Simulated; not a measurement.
MgSe built on the zincblende prototype was relaxed with r2SCAN, strained in 3 ways (changes of length per length), its atoms relaxed again with r2SCAN, and run with PBE in a PAW code. All values are calculated for a non-magnetic cell, which may be hypothetical.

Uniaxial +5.43 % along x, other directions held. Input:
```yaml
crystal:
  lattice:
    - [0.0, 2.9735414851, 2.9735414851]
    - [3.1350047877, 0.0, 2.9735414851]
    - [3.1350047877, 2.9735414851, 0.0]
  atoms:
    - { symbol: Mg, position: [0.0, 0.0, 0.0] }
    - { symbol: Se, position: [0.25, 0.25, 0.25] }
kpoints:
  mp_grid: { grid: [8, 8, 8] }
  band_path:
    path:
      - [0.0, 0.0, 0.0]
      - [-0.5, -0.5, 0.0]
      - [-0.375, -0.375, 0.25]
      - [-0.375, 0.0, 0.375]
      - [0.0, 0.0, 0.5]
      - [-0.5, -0.25, 0.25]
    npoints: 1
hamiltonian:
  xc: pbe
scf:
  occupations: { method: fermi_dirac, width: 0.02 }
  n_extra_bands: 4
output:
  forces: true
  stress: true
  eigenvalues: true
```

Main results, then levels in eV from the Fermi energy at the points of the path (names of the unstrained zone, bands numbered from 0):
```
Crystal: 2 atoms, lattice volume = 55.439 Å³
Basis set: ecut = 420 eV, 1079 PW (Γ)
Symmetry: 8 space group operations
Space group: I-4m2 (ITA 119)
k-points: 59 of 512 (time reversal used)
Free energy (F): -7395.379292 eV
Fermi energy:    4.933364 eV
--- Forces (eV/Å), atoms counted from 1 ---
  atom   1  Mg      0.00000      0.00000      0.00000
  atom   2  Se      0.00000      0.00000      0.00000
--- Stress (GPa, compression-positive) ---
       -2.073772       0.000000       0.000000
        0.000000      -0.869206       0.000000
        0.000000       0.000000      -0.869206
  P = ⅓ Tr σ = -1.2707 GPa (-12.707 kbar)
```
```tsv
point	band_9	band_10	band_11	band_12	band_13	band_14	band_15
Γ	-12.689	-1.348	-1.192	-1.192	1.164	5.747	5.765
X	-12.015	-3.945	-2.360	-2.343	2.214	3.456	9.117
U	-12.035	-3.690	-3.040	-2.142	2.999	4.823	7.504
K	-12.035	-3.690	-3.040	-2.142	2.999	4.823	7.504
L	-12.197	-4.259	-1.721	-1.456	2.781	5.447	5.847
W	-12.012	-3.572	-2.978	-2.545	3.737	5.378	5.739
```

The PBE gap is direct at Γ: 2.36 eV. With the atoms held, the mean pressure is -1.27 GPa (compression positive).

Epitaxial +2.27 % in the xy plane, free normal strain -3.25 %. These blocks change:
```yaml
crystal:
  lattice:
    - [0.0, 3.0410408768, 2.8767731674]
    - [3.0410408768, 0.0, 2.8767731674]
    - [3.0410408768, 3.0410408768, 0.0]
  atoms:
    - { symbol: Mg, position: [0.0, 0.0, 0.0] }
    - { symbol: Se, position: [0.25, 0.25, 0.25] }
```

```
Crystal: 2 atoms, lattice volume = 53.208 Å³
Basis set: ecut = 420 eV, 1009 PW (Γ)
Symmetry: 8 space group operations
Space group: I-4m2 (ITA 119)
k-points: 59 of 512 (time reversal used)
Free energy (F): -7395.385788 eV
Fermi energy:    5.396298 eV
--- Forces (eV/Å), atoms counted from 1 ---
  atom   1  Mg      0.00000      0.00000      0.00000
  atom   2  Se      0.00000      0.00000      0.00000
--- Stress (GPa, compression-positive) ---
        0.220570       0.000000       0.000000
        0.000000       0.220570       0.000000
        0.000000       0.000000       1.056499
  P = ⅓ Tr σ = 0.4992 GPa (4.992 kbar)
```
```tsv
point	band_9	band_10	band_11	band_12	band_13	band_14	band_15
Γ	-12.905	-1.381	-1.381	-1.247	1.245	5.766	5.766
X	-12.138	-4.062	-2.591	-2.591	2.054	3.275	9.617
U	-12.170	-3.819	-3.245	-2.366	2.834	4.717	7.955
K	-12.209	-3.998	-3.212	-2.115	3.061	5.141	7.430
L	-12.361	-4.490	-1.829	-1.567	2.821	5.354	5.883
W	-12.169	-3.789	-3.147	-2.702	3.750	5.540	5.980
```

PBE gives a direct gap of 2.49 eV at Γ. The mean pressure at these positions is +0.50 GPa, compression counted positive.

Q: Xy shear, engineering strain (angle) +3.97 % gives these blocks instead:
```yaml
crystal:
  lattice:
    - [0.0590247985, 2.9735414851, 2.9735414851]
    - [2.9735414851, 0.0590247985, 2.9735414851]
    - [3.0325662836, 3.0325662836, 0.0]
  atoms:
    - { symbol: Mg, position: [0.0036567564, 0.0036567564, -0.0036567564] }
    - { symbol: Se, position: [0.2463432436, 0.2463432436, 0.2536567564] }
```
What comes out?

A:
```
Crystal: 2 atoms, lattice volume = 52.563 Å³
Basis set: ecut = 420 eV, 1005 PW (Γ)
Symmetry: 4 space group operations
Space group: Imm2 (ITA 44)
k-points: 95 of 512 (time reversal used)
Free energy (F): -7395.381722 eV
Fermi energy:    5.549305 eV
--- Forces (eV/Å), atoms counted from 1 ---
  atom   1  Mg      0.00000      0.00000      0.01167
  atom   2  Se      0.00000      0.00000    -0.01166
--- Stress (GPa, compression-positive) ---
        1.148579      -0.968370       0.000000
       -0.968370       1.148579       0.000000
        0.000000       0.000000       1.107267
  P = ⅓ Tr σ = 1.1348 GPa (11.348 kbar)
```
```tsv
point	band_9	band_10	band_11	band_12	band_13	band_14	band_15
Γ	-12.985	-1.491	-1.385	-1.256	1.252	5.515	5.769
X	-12.244	-4.310	-2.644	-2.306	2.028	3.563	9.329
U	-12.269	-4.033	-3.361	-2.097	3.057	4.798	7.756
K	-12.253	-4.006	-3.301	-2.254	2.932	5.003	7.605
L	-12.451	-4.612	-1.729	-1.622	2.938	5.579	5.768
W	-12.237	-3.850	-3.250	-2.762	3.803	5.714	6.132
```
PBE gives a direct gap of 2.51 eV at Γ. The mean pressure at these positions is +1.13 GPa, compression counted positive.

Spin-orbit coupling is left out.

Time and hardware: 3 timed runs behind this (PBE single point; inputs of 2 atoms) took 1.6 to 2.3 s of wall time each, on 4 threads (processor not recorded). The program was a development build.
